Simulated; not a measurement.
Method: DFT PBE, scalar-relativistic, plane waves, PAW. Settings: cutoff 420 eV, Γ-centred meshes spaced at most about 0.3 Å⁻¹, and about 0.25 Å⁻¹ or finer for metals (2π included), Gaussian smearing. No spin polarisation.

Temperature and zero-point effects are left out.

Two relaxed structures of TeAs₃F:

1.

Space group P-6m2 (No. 187). a = 5.867 Å, b = 5.867 Å, c = 4.864 Å, α = 90.00°, β = 90.00°, γ = 120.00°
```
atom  site  symmetry       x       y       z
  Te    1b      -6m2  0.0000  0.0000  0.5000
  As    3j       mm2  0.8561  0.1439  0.0000
   F    1f      -6m2  0.6667  0.3333  0.5000
```

2.

Space group P-6m2 (No. 187). a = 4.304 Å, b = 4.304 Å, c = 7.973 Å, α = 90.00°, β = 90.00°, γ = 120.00°
| atom | site | symmetry | x | y | z |
| --- | --- | --- | --- | --- | --- |
| Te | 1a | -6m2 | 0.0000 | 0.0000 | 0.0000 |
| As | 2g | 3m. | 0.0000 | 0.0000 | 0.6692 |
| As | 1f | -6m2 | 0.6667 | 0.3333 | 0.5000 |
| F | 1d | -6m2 | 0.3333 | 0.6667 | 0.5000 |

Question: Which form is favoured at zero pressure, and by what margin per atom?

Answer: Cell 1 is lower, by 99 meV/atom. Cell 1 has space group P-6m2 (No. 187), 29.0 Å³/atom and no gap on its mesh; cell 2 has space group P-6m2 (No. 187), 25.6 Å³/atom and no gap. The shortest distance is 2.53 Å (As–As) in cell 1 and 2.48 Å (As–F) in cell 2. Cell 1 holds As–As units of three or more atoms (shortest 2.53 Å); in cell 2 the shortest As–As distance is 2.70 Å, near bonding range too. In cell 1, Te is surrounded by 6 As at 2.84 Å and 3 F at 3.39 Å; around As lie 2 As at 2.53 Å, 2 Te at 2.84 Å, 2 F at 3.10 Å and 2 As at 3.33 Å; F is surrounded by 6 As at 3.10 Å and 3 Te at 3.39 Å (long against the sum of covalent radii). In cell 2, Te is surrounded by 2 As at 2.64 Å; around As on a site of symmetry 3m lie 1 Te at 2.64 Å, 4 As at 2.70–2.83 Å and 3 F at 2.83 Å; F is surrounded by 3 As at 2.48 Å and 6 As at 2.83 Å (long against the sum of covalent radii); 1 more site not described. Both come from invented guesses. The lowest form computed isn't among them: it has space group P4mm (No. 99), 27.9 Å³/atom and lies 6 meV/atom below the best shown.

No dispersion correction is applied, so the spacing and binding between layers, chains or molecules are poorly described (P-6m2 at 29.0 Å³/atom), and this can change margins and order among such cells. These runs have no spin–orbit coupling, which can matter for Te. Cells relaxed within their symmetry can be saddle points. Some structure types and database cells were kept out of the candidates from the start, so a known form may be missing.
